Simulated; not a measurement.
HfMg₃ in the AuCu3-type structure

Computed with an electronic-structure code (plane waves, PAW, 420 eV cutoff): PBE, scalar-relativistic, no spin polarisation, 8×8×8 k-mesh, Gaussian smearing of 0.05 eV. The datasets are the program's generated set soft_2.

```
Hf Mg
1.0
     4.43519    0.00000    0.00000
     0.00000    4.43519    0.00000
     0.00000    0.00000    4.43519
Hf Mg
1 3
Direct
  0.00000 0.00000 0.00000
  0.00000 0.50000 0.50000
  0.50000 0.50000 0.00000
  0.50000 0.00000 0.50000
```

The cell came from substitution into a structure type; whether the compound takes it is for experiment to say.

The geometry was relaxed with PBE and stays fixed; the gap of the first row includes a band path, the others are on their meshes. A negative pressure means that the level wants a smaller cell.

```json
{"level": "PBE", "k-mesh": "8×8×8", "gap (eV)": "metal", "P (GPa)": "0.0", "f electrons (Löwdin)": "14.00", "rough cost (core-min)": "–"}
{"level": "LDA", "k-mesh": "8×8×8", "gap (eV)": "metal", "P (GPa)": "-3.7", "f electrons (Löwdin)": "14.00", "rough cost (core-min)": "0.1"}
{"level": "PBEsol", "k-mesh": "8×8×8", "gap (eV)": "metal", "P (GPa)": "-1.5", "f electrons (Löwdin)": "14.00", "rough cost (core-min)": "0.09"}
{"level": "r²SCAN", "k-mesh": "8×8×8, 500 eV", "gap (eV)": "metal", "P (GPa)": "-0.7", "f electrons (Löwdin)": "14.00", "rough cost (core-min)": "0.29"}
```

**Question.** And under PBE with spin–orbit coupling (8×8×8): gap, pressure?

**Answer.** Gap zero (metallic), pressure 0.0 GPa; cost of the order of 50 core-seconds.

**Question.** And under HSE06 (6×6×6): gap, pressure?

**Answer.** Gap zero (metallic), pressure -0.3 GPa; cost about 2.2 core-minutes.

**Reading the ladder.**

To first order a pressure P at this geometry moves the equilibrium volume by ΔV/V ≈ P/B0, with B0 = 56 GPa from PBE's equation of state: r²SCAN −0.68/56.1 = −1.2 %, about 21.5 Å³/atom; PBEsol −1.51/56.1 = −2.7 %, about 21.2 Å³/atom; LDA −3.66/56.1 = −6.5 %, about 20.4 Å³/atom; HSE06 −0.34/56.1 = −0.6 %, about 21.7 Å³/atom (from 21.81). These are estimates, not relaxations, and those over 6 % overshoot where the cell shrinks, since it stiffens.

The pressures rise from LDA over PBEsol to PBE. The gradient terms favour an uneven density and so weaken the binding; PBEsol's are smaller than PBE's, and LDA has none.

The hybrid's mesh is coarser. The hybrid's pressure is less tightly converged. Pressures are a third of the stress tensor's trace; costs are rough, on shared cores (Arm Neoverse V2).
